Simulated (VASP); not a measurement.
**Li3Sb: single point with PBE**

The system is Li3Sb.

```xyz
4
Lattice="0.0000 3.2717 3.2717 3.2717 0.0000 3.2717 3.2717 3.2717 0.0000" Properties=species:S:1:pos:R:3 pbc="T T T"
Li    1.6358    1.6358    1.6358
Li    4.9075    4.9075    4.9075
Li    3.2717    3.2717    3.2717
Sb    0.0000    0.0000    0.0000
```

The cell was built by a generator and needn't be a form met in nature.

```
Program             : VASP 6.6.1
Task                : single point
Functional          : PBE
Potentials or basis : VASP PAW PBE potentials, release 64 (Li_sv, Sb)
Cutoff              : 520 eV
k mesh              : 8 × 8 × 8
Occupations         : fermi-dirac, width 0.02 eV
Spin                : no spin polarisation
```

```json
{
 "Band gap on the k mesh": "0.72 eV, indirect (least direct gap 2.33 eV)"
}
```

Levels at points of the mesh, in eV from the valence-band top:
| k point | band 4 | band 5 | band 6 | band 7 | band 8 | band 9 | band 10 | band 11 |
| --- | --- | --- | --- | --- | --- | --- | --- | --- |
| (0.00, 0.00, 0.00) | -9.30 | 0.00 | 0.00 | 0.00 | 2.33 | 2.97 | 2.97 | 2.97 |
| (0.50, 0.00, 0.00) | -8.62 | -3.83 | -0.65 | -0.65 | 2.22 | 2.22 | 2.35 | 5.87 |
| (0.50, 0.50, 0.00) | -8.35 | -3.35 | -2.17 | -2.17 | 0.72 | 3.03 | 7.01 | 7.01 |

It took 15 s on 1 thread of Intel(R) Xeon(R) Platinum 8559C (Emerald Rapids), with other jobs on the host, peak memory 0.21 GiB.

Caveat: spin-orbit coupling is left out, which moves the levels of the heavy elements. A k mesh can miss the band edges.
